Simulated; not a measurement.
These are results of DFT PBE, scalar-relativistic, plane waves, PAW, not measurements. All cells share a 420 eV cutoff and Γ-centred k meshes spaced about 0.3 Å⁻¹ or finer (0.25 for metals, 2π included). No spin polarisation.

A search over trial structures of CaY3Os gave this relaxed cell.

```
Ca Y Os
1.0
     7.70839    0.00000    0.00000
    -3.85419    6.67566    0.00000
     0.00000    0.00000    6.16113
Ca Y Os
2 6 2
Direct
  0.66667 0.33333 0.25000
  0.33333 0.66667 0.75000
  0.17013 0.82987 0.25000
  0.82987 0.65974 0.75000
  0.17013 0.34026 0.25000
  0.82987 0.17013 0.75000
  0.34026 0.17013 0.75000
  0.65974 0.82987 0.25000
  0.00000 0.00000 0.50000
  0.00000 0.00000 0.00000
```

Problem. Is this structure dynamically stable?

Solution. As far as tested, yes. The phonons at Γ show no imaginary mode. (Phonon run: 6×6×6 k mesh, Gaussian smearing of 0.10 eV.) After random moves of the atoms it relaxes back. Other q points weren't tested. The optical modes at Γ run from 56 to 199 cm⁻¹. Ca has 12 Y at 3.77–3.85 Å; around Y lie 2 Os at 2.74 Å, 4 Ca at 3.77–3.85 Å and 8 Y at 3.77–3.93 Å; Os has 6 Y at 2.74 Å and 2 Os at 3.08 Å.

Spin–orbit coupling, which can matter for Os, is left out. Phonons of metals hang on the k mesh and the smearing.

Wall time of the runs, where recorded: PBE cell relaxation (10 atoms), 2.8 min on one thread; PBE phonon run, 34 min on 3 threads. They ran on Arm Neoverse V1. The times give a sense of scale, and aren't a controlled comparison. The hosts were shared with other jobs. The program was a development build.
